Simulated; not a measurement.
## An added O started as a split pair with a Sr atom in cubic perovskite SrZrO3, 41 atoms, charge 0

Computed with an electronic-structure code, DFT, PBEsol, PAW, plane waves.

Command:

```sh
dft run in.yaml --threads 7 --pin off --max-ram 13300MiB --runs-dir r --events-out ev --progress --plain
```

The input less its lattice and atoms:

```yaml
crystal:
  symmetry: { detect: false }
kpoints:
  mp_grid: { grid: [1, 1, 1], shift: [0.25, 0.25, 0.25] }
hamiltonian:
  xc: pbesol
scf:
  occupations: { method: fermi_dirac, width: 0.01 }
relax:
  f_tol: 0.03
  max_steps: 80
  escape_saddle: false
  adjacent_minimum: "off"
output:
  forces: true
  eigenvalues: true
  populations: true
```

Start:

```
Sr Zr O
1.0
     8.26000    0.00000    0.00000
     0.00000    8.26000    0.00000
     0.00000    0.00000    8.26000
Sr Zr O
8 8 25
Cartesian
  8.2595 0.0250 8.2278
  0.0003 8.2587 4.1310
  8.2595 4.1284 0.0381
  0.0228 4.1310 4.1161
  4.1097 8.2445 8.2404
  4.0756 8.2579 4.1761
  4.1177 4.1378 8.2528
  3.1179 3.1479 4.1409
  2.0635 2.0744 2.0879
  2.1053 2.0520 6.1862
  2.0954 6.1991 2.0561
  2.0677 6.2039 6.1902
  6.1908 2.0543 2.0726
  6.1686 2.0490 6.2081
  6.1859 6.1715 2.0881
  6.2215 6.1752 6.1663
  2.1002 2.0708 0.0149
  2.0518 2.0753 4.1235
  2.0514 6.2272 8.2359
  2.0386 6.2210 4.0709
  6.1802 2.0684 0.0059
  6.1778 2.0647 4.1074
  6.1879 6.2256 8.2565
  6.1975 6.1747 4.1295
  0.0013 2.0888 2.0842
  8.2551 2.0941 6.1581
  0.0143 6.1875 2.0826
  8.2357 6.2297 6.2203
  4.1467 2.1249 2.0483
  4.1192 2.0903 6.2054
  4.1131 6.1956 2.0613
  4.1181 6.1901 6.1916
  2.0513 8.2540 2.0701
  2.0460 0.0111 6.2110
  2.0333 4.0897 2.0500
  2.0863 4.1108 6.1941
  6.1620 8.2458 2.0866
  6.2041 8.2455 6.1614
  6.1945 4.1372 2.0859
  6.1981 4.1235 6.2009
  5.1424 5.1451 4.1063
```

Steps:

```csv
step,energy less the first (eV),largest force component (eV/Å)
start,0.000,28.310
1,-8.453,12.827
2,-11.843,5.921
3,-13.483,2.616
4,-14.639,1.335
5,-15.517,1.293
6,-16.502,0.902
7,-17.097,0.674
8,-17.310,0.268
9,-17.315,0.079
10,-17.319,0.028
```

A structure on the way, about -11.84 eV from the start:

```
Sr Zr O
1.0
     8.26000    0.00000    0.00000
     0.00000    8.26000    0.00000
     0.00000    0.00000    8.26000
Sr Zr O
8 8 25
Direct
  0.99782 0.00002 0.99648
  0.00035 0.00070 0.49973
  0.99757 0.50125 0.00453
  0.99620 0.50041 0.49792
  0.49967 0.99565 0.99857
  0.49575 0.99351 0.50453
  0.50064 0.50203 0.99935
  0.41107 0.41459 0.50017
  0.24527 0.24552 0.24064
  0.24676 0.24496 0.76091
  0.25337 0.74982 0.24999
  0.25225 0.74920 0.74828
  0.74812 0.25062 0.25242
  0.74847 0.25094 0.74925
  0.74479 0.74332 0.24824
  0.74701 0.74308 0.75185
  0.25287 0.24973 0.00056
  0.24076 0.24176 0.50013
  0.24730 0.75297 0.99751
  0.24439 0.75368 0.49680
  0.74829 0.24866 0.99988
  0.74844 0.24720 0.49919
  0.74939 0.75386 0.99976
  0.75462 0.75127 0.49999
  0.00029 0.25185 0.25174
  0.00016 0.25229 0.74625
  0.99955 0.74920 0.25245
  0.99781 0.75393 0.75138
  0.49711 0.25488 0.24879
  0.49573 0.25025 0.75027
  0.49644 0.75496 0.24238
  0.49643 0.75525 0.75561
  0.24831 0.00016 0.25045
  0.24778 0.00085 0.75114
  0.24478 0.49450 0.24898
  0.25010 0.49609 0.74944
  0.74666 0.99820 0.25349
  0.75068 0.99835 0.74521
  0.75609 0.49827 0.24487
  0.75515 0.49732 0.75712
  0.62620 0.62729 0.49789
```

End:

```
Sr Zr O
1.0
     8.26000    0.00000    0.00000
     0.00000    8.26000    0.00000
     0.00000    0.00000    8.26000
Sr Zr O
8 8 25
Cartesian
  0.0376 8.1918 8.2562
  8.1965 8.1779 4.1294
  8.2236 4.1843 8.2552
  8.1938 3.7717 4.1258
  4.1661 8.1158 0.0001
  4.0391 8.1941 4.1265
  4.0398 4.1554 8.2535
  3.8418 3.8719 4.1289
  2.0007 1.9957 2.0288
  2.0001 1.9944 6.2286
  2.0134 6.1424 2.0427
  2.0104 6.1439 6.2117
  6.1203 2.0156 2.0578
  6.1197 2.0149 6.1990
  6.1594 6.1615 2.0258
  6.1572 6.1632 6.2309
  1.6852 2.3613 0.0002
  2.2685 1.7360 4.1307
  1.9262 5.7000 8.2578
  2.1105 6.5298 4.1286
  6.3239 1.6438 8.2595
  5.9122 2.3839 4.1291
  6.2071 6.5236 8.2588
  6.8686 5.9254 4.1278
  8.1996 1.7971 2.3691
  8.1965 1.8043 5.8921
  8.2461 6.5139 1.9165
  8.2444 6.5143 6.3468
  4.0671 2.3185 1.8526
  4.0652 2.3032 6.4112
  4.0735 5.9935 1.7775
  4.0716 6.0016 6.4712
  2.2516 8.2398 1.6801
  2.2424 8.2381 6.5840
  1.8129 4.0884 2.4488
  1.8153 4.0865 5.8145
  5.8942 8.2215 2.4254
  5.8977 8.2212 5.8281
  6.4280 4.1100 1.7748
  6.4121 4.1113 6.4860
  5.4083 5.8603 4.1292
```

Self-consistency was reached.

Time: 38 s of wall time on 7 threads of a Neoverse-V2 processor, on a host shared with other runs; peak host memory 1.2 GiB.

Question: How much energy did the relaxation gain, and which atom moved most?

Answer: 17.32 eV in 10 steps, from a start with small random displacements (neighbours that lie too close to an added atom are first pushed off) (the gain also holds any tilting of the ideal host); atom 8 (Sr) moved 1.02 Å, the median atom 0.35 Å (drift of the whole cell removed).

The one k point has no symmetry partners, which can distort the end along one axis.
